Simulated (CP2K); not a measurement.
# C (P4/mmm) in CP2K: settings compared, part 2 of 2

CP2K 2026.2.

**3. Band structure, PBEsol**

Input file c_bands.inp:

```
&GLOBAL
  PROJECT c_bands
  RUN_TYPE ENERGY_FORCE
  PRINT_LEVEL LOW
&END GLOBAL
&FORCE_EVAL
  METHOD QS
  STRESS_TENSOR ANALYTICAL
  &DFT
    BASIS_SET_FILE_NAME BASIS_MOLOPT_UZH
    POTENTIAL_FILE_NAME POTENTIAL_UZH
    &MGRID
      CUTOFF 675
      REL_CUTOFF 60
      NGRIDS 5
    &END MGRID
    &QS
      METHOD GPW
      EPS_DEFAULT 1.0E-9
    &END QS
    &KPOINTS
      SCHEME MONKHORST-PACK 6 6 20
      GAMMA_CENTERED T
      SYMMETRY T
      SYMMETRY_BACKEND SPGLIB
    &END KPOINTS
    &SCF
      SCF_GUESS ATOMIC
      EPS_SCF 1.0E-6
      MAX_SCF 100
      ADDED_MOS 8
      CHOLESKY OFF
      EPS_EIGVAL 1.0E-7
      &DIAGONALIZATION ON
        ALGORITHM STANDARD
      &END DIAGONALIZATION
      &MIXING ON
        METHOD BROYDEN_MIXING
        ALPHA 0.4
        BETA 1.5
        NBUFFER 8
      &END MIXING
      &SMEAR ON
        METHOD FERMI_DIRAC
        ELECTRONIC_TEMPERATURE [K] 580.226
      &END SMEAR
    &END SCF
    &XC
      &XC_FUNCTIONAL
        &GGA_X_PBE_SOL
        &END GGA_X_PBE_SOL
        &GGA_C_PBE_SOL
        &END GGA_C_PBE_SOL
      &END XC_FUNCTIONAL
    &END XC
    &PRINT
      &KPOINTS ON
      &END KPOINTS
      &MULLIKEN ON
      &END MULLIKEN
      &MO ON
        ENERGIES T
        OCCUPATION_NUMBERS T
        &EACH
          QS_SCF 0
        &END EACH
        ADD_LAST NUMERIC
      &END MO
      &BAND_STRUCTURE
        FILE_NAME bands.bs
        ADDED_MOS 2
        &KPOINT_SET
          UNITS B_VECTOR
          NPOINTS 8
          SPECIAL_POINT GAMMA 0.00000000 0.00000000 0.00000000
          SPECIAL_POINT X 0.00000000 0.50000000 0.00000000
          SPECIAL_POINT M 0.50000000 0.50000000 0.00000000
          SPECIAL_POINT GAMMA 0.00000000 0.00000000 0.00000000
          SPECIAL_POINT Z 0.00000000 0.00000000 0.50000000
          SPECIAL_POINT R 0.00000000 0.50000000 0.50000000
          SPECIAL_POINT A 0.50000000 0.50000000 0.50000000
          SPECIAL_POINT Z 0.00000000 0.00000000 0.50000000
        &END KPOINT_SET
        &KPOINT_SET
          UNITS B_VECTOR
          NPOINTS 8
          SPECIAL_POINT X 0.00000000 0.50000000 0.00000000
          SPECIAL_POINT R 0.00000000 0.50000000 0.50000000
        &END KPOINT_SET
        &KPOINT_SET
          UNITS B_VECTOR
          NPOINTS 8
          SPECIAL_POINT M 0.50000000 0.50000000 0.00000000
          SPECIAL_POINT A 0.50000000 0.50000000 0.50000000
        &END KPOINT_SET
      &END BAND_STRUCTURE
    &END PRINT
  &END DFT
  &SUBSYS
    &CELL
      ABC 4.2551700000 4.2551700000 1.2822900000
      ALPHA_BETA_GAMMA 90.0000000000 90.0000000000 90.0000000000
      PERIODIC XYZ
    &END CELL
    &COORD
      SCALED
      C   0.5000000000 0.5000000000 0.5000000000
    &END COORD
    &KIND C
      BASIS_SET TZVP-MOLOPT-PBE-GTH-q4
      POTENTIAL GTH-PBE-q4
    &END KIND
    &PRINT
      &ATOMIC_COORDINATES ON
      &END ATOMIC_COORDINATES
      &CELL ON
      &END CELL
    &END PRINT
  &END SUBSYS
  &PRINT
    &FORCES ON
    &END FORCES
    &STRESS_TENSOR ON
    &END STRESS_TENSOR
  &END PRINT
&END FORCE_EVAL
```

Potentials or basis: POTENTIAL_UZH C GTH-PBE-q4; TZVP-MOLOPT-PBE-GTH basis.

Command:

```
> OMP_NUM_THREADS=1 cp2k.psmp -i c_bands.inp -o c_bands.out
```

c_bands.out:

```text

 CP2K| version string:                                       CP2K version 2026.2
 CP2K| Input file name                                               c_bands.inp

 GLOBAL| Force Environment number                                              1
 GLOBAL| Basis set file name                                    BASIS_MOLOPT_UZH
 GLOBAL| Potential file name                                       POTENTIAL_UZH
 GLOBAL| MM Potential file name                                     MM_POTENTIAL
 GLOBAL| Coordinate file name                                      __STD_INPUT__
 GLOBAL| Method name                                                        CP2K
 GLOBAL| Project name                                                    c_bands
 GLOBAL| Run type                                                   ENERGY_FORCE
 GLOBAL| FFT library                                                       FFTW3
[... 6 lines left out ...]
 GLOBAL| Total number of message passing processes                             1
 GLOBAL| Number of threads for this process                                    1
 GLOBAL| CPU model name                                 Intel(R) Xeon(R) 6975P-C

 CELL| Volume [angstrom^3]:                                            23.217748
 CELL| Vector a [angstrom]:       4.255     0.000     0.000   |a| =     4.255170
 CELL| Vector b [angstrom]:       0.000     4.255     0.000   |b| =     4.255170
 CELL| Vector c [angstrom]:       0.000     0.000     1.282   |c| =     1.282290
 CELL| Angle (b,c), alpha [degree]:                                    90.000000
 CELL| Angle (a,c), beta  [degree]:                                    90.000000
 CELL| Angle (a,b), gamma [degree]:                                    90.000000
 CELL| Numerically orthorhombic:                                             YES
 CELL| Periodicity                                                           XYZ

 CELL_REF| Volume [angstrom^3]:                                        23.217748
 CELL_REF| Vector a [angstrom     4.255     0.000     0.000   |a| =     4.255170
 CELL_REF| Vector b [angstrom     0.000     4.255     0.000   |b| =     4.255170
 CELL_REF| Vector c [angstrom     0.000     0.000     1.282   |c| =     1.282290
 CELL_REF| Angle (b,c), alpha [degree]:                                90.000000
 CELL_REF| Angle (a,c), beta  [degree]:                                90.000000
 CELL_REF| Angle (a,b), gamma [degree]:                                90.000000
 CELL_REF| Numerically orthorhombic:                                         YES
 CELL_REF| Periodicity                                                       XYZ

[... 8 lines left out ...]
 TOTAL NUMBERS AND MAXIMUM NUMBERS

  Total number of            - Atomic kinds:                                   1
                             - Atoms:                                          1
                             - Shell sets:                                     1
[... 363 lines left out ...]
 MO|      8               1.589282              43.246562               0.000000
 MO|      9               1.658858              45.139817               0.000000
 MO|     10               1.727021              46.994637               0.000000
 MO| Sum:                                                               2.000000
 MO| E(Fermi):           -0.050445 a.u.         -1.372668 eV

 [... the levels of further k-points ...]

 !-----------------------------------------------------------------------------!
                     Mulliken Population Analysis

 #  Atom  Element  Kind  Atomic population                           Net charge
       1     C        1          4.000000                             -0.000000
 # Total charge                              4.000000                 -0.000000

 !-----------------------------------------------------------------------------!

 KPOINTS| Band Structure Calculation
 KPOINTS| Number of k-point sets                                               3
 KPOINTS| Number of added MOs/bands                                            2
 KPOINTS| Number of k-points in set    1                                      57
 KPOINTS| In units of b-vector [2pi/Bohr]
 KPOINTS| Special point     1       GAMMA     0.000000     0.000000     0.000000
 KPOINTS| Special point     2           X     0.000000     0.500000     0.000000
 KPOINTS| Special point     3           M     0.500000     0.500000     0.000000
 KPOINTS| Special point     4       GAMMA     0.000000     0.000000     0.000000
 KPOINTS| Special point     5           Z     0.000000     0.000000     0.500000
 KPOINTS| Special point     6           R     0.000000     0.500000     0.500000
 KPOINTS| Special point     7           A     0.500000     0.500000     0.500000
 KPOINTS| Special point     8           Z     0.000000     0.000000     0.500000
 KPOINTS| Number of k-points in set    2                                       9
 KPOINTS| In units of b-vector [2pi/Bohr]
 KPOINTS| Special point     1           X     0.000000     0.500000     0.000000
 KPOINTS| Special point     2           R     0.000000     0.500000     0.500000
 KPOINTS| Number of k-points in set    3                                       9
 KPOINTS| In units of b-vector [2pi/Bohr]
 KPOINTS| Special point     1           M     0.500000     0.500000     0.000000
 KPOINTS| Special point     2           A     0.500000     0.500000     0.500000

 ENERGY| Total FORCE_EVAL ( QS ) energy [hartree]             -5.636778893179350

 FORCES| Atomic forces [hartree/bohr]
 FORCES|   Atom     x               y               z               |f|
 FORCES|      1  8.85620385E-10  8.54438093E-10  1.25450162E-09   1.75731677E-09
 FORCES| Sum     8.85620385E-10  8.54438093E-10  1.25450162E-09
 FORCES| Total atomic force                                       1.75731677E-09

 STRESS| Analytical stress tensor [bar]
 STRESS|                        x                   y                   z
 STRESS|      x       -4.73467129956E+03   4.60079637205E-04   5.27090661435E-04
 STRESS|      y        4.60079637205E-04  -4.73467129957E+03   5.26998357418E-04
 STRESS|      z        5.27090661435E-04   5.26998357418E-04   3.24628684903E+04
 STRESS| 1/3 Trace                                             7.66450863039E+03
 STRESS| Determinant                                           7.27723769012E+11

 STRESS| Eigenvectors and eigenvalues of the analytical stress tensor [bar]
 STRESS|                        1                   2                   3
 STRESS| Eigenvalues  -4.73467175965E+03  -4.73467083949E+03   3.24628684903E+04
 STRESS|      x          -0.707101654652      0.707111907684      0.000000014170
 STRESS|      y           0.707111907684      0.707101654652      0.000000014168
 STRESS|      z           0.000000000002     -0.000000020038      1.000000000000
```

Results:

| Quantity | Value |
| --- | --- |
| Free energy | -153.3846 eV |
| Pressure | 0.8 GPa |
| Band gap on the k mesh | none (metal or under the smearing width) |

Levels at the corners of the path, in eV from the Fermi level:
| point | band 1 | band 2 | band 3 | band 4 | band 5 | band 6 | band 7 |
| --- | --- | --- | --- | --- | --- | --- | --- |
| Γ | -16.32 | -5.18 | -5.18 | 5.58 | 15.17 | 15.17 | 25.93 |
| X | -16.29 | -5.57 | -5.14 | 7.49 | 8.56 | 18.13 | 26.08 |
| M | -16.25 | -5.50 | -5.50 | 9.21 | 9.21 | 13.24 | 26.14 |
| Γ | -16.32 | -5.18 | -5.18 | 5.58 | 15.17 | 15.17 | 25.93 |
| Z | -9.17 | 9.19 | 11.28 | 11.28 | 30.28 | 30.43 | 30.43 |
| R | -9.17 | 9.21 | 11.19 | 11.29 | 30.35 | 30.44 | 33.92 |
| A | -9.17 | 9.23 | 11.20 | 11.20 | 30.35 | 30.35 | 38.62 |
| Z | -9.17 | 9.19 | 11.28 | 11.28 | 30.28 | 30.43 | 30.43 |
| X | -16.29 | -5.57 | -5.14 | 7.49 | 8.56 | 18.13 | 26.08 |
| R | -9.17 | 9.21 | 11.19 | 11.29 | 30.35 | 30.44 | 33.92 |
| M | -16.25 | -5.50 | -5.50 | 9.21 | 9.21 | 13.24 | 26.14 |
| A | -9.17 | 9.23 | 11.20 | 11.20 | 30.35 | 30.35 | 38.62 |

Caveat: the potentials were made for another functional, which shifts forces and pressure; the basis of atomic orbitals isn't converged, which shifts pressures, moduli and gaps.

**4. Band structure, HLE17**

Changes to c_bands.inp since step 3:

```diff
@@ -49,6 +49,4 @@
       &XC_FUNCTIONAL
-        &GGA_X_PBE_SOL
-        &END GGA_X_PBE_SOL
-        &GGA_C_PBE_SOL
-        &END GGA_C_PBE_SOL
+        &MGGA_XC_HLE17
+        &END MGGA_XC_HLE17
       &END XC_FUNCTIONAL
```

Command:

```
> OMP_NUM_THREADS=1 cp2k.psmp -i c_bands.inp -o c_bands.out
```

The run converged. Its results:

| Property | Result |
| --- | --- |
| Free energy | -162.3159 eV |
| Pressure | -11.2 GPa |
| Band gap on the k mesh | none (metal or under the smearing width) |

Stress tensor (GPa, compression positive):
```
 -0.18   0.00   0.00
  0.00  -0.18   0.00
  0.00   0.00 -33.24
```

Levels at the corners of the path, in eV from the Fermi level:
```csv
point,band 1,band 2,band 3,band 4,band 5
Γ,-17.17,-5.32,-5.32,6.81,16.29
X,-17.14,-5.62,-5.29,8.62,9.77
M,-17.12,-5.57,-5.57,10.40,10.40
Γ,-17.17,-5.32,-5.32,6.81,16.29
Z,-10.07,9.11,11.35,11.35,30.80
R,-10.07,9.14,11.27,11.36,30.71
A,-10.07,9.16,11.28,11.28,30.72
Z,-10.07,9.11,11.35,11.35,30.80
X,-17.14,-5.62,-5.29,8.62,9.77
R,-10.07,9.14,11.27,11.36,30.71
M,-17.12,-5.57,-5.57,10.40,10.40
A,-10.07,9.16,11.28,11.28,30.72
```

Caveat: the potentials were made for another functional, which shifts forces and pressure; the potentials were made for a functional far from this one; the basis of atomic orbitals isn't converged, which shifts pressures, moduli and gaps.

**5. The runs side by side**

```tsv
level	gap on the mesh (eV)	pressure (GPa)
LDA	none	0.8
PBEsol	none	0.8
HLE17	none	-11.2
```

Alike in all rows: task band structure; potentials or basis POTENTIAL_UZH C GTH-PBE-q4; TZVP-MOLOPT-PBE-GTH basis; no spin polarisation; cell as given; k mesh 6 × 6 × 20; smearing fermi-dirac 0.05 eV.

Caveats: the potentials were made for another functional, which shifts forces and pressure; the basis of atomic orbitals isn't converged, which shifts pressures, moduli and gaps; the potentials were made for a functional far from this one (some runs).

Absolute energies hang on the potentials; compare differences alone.
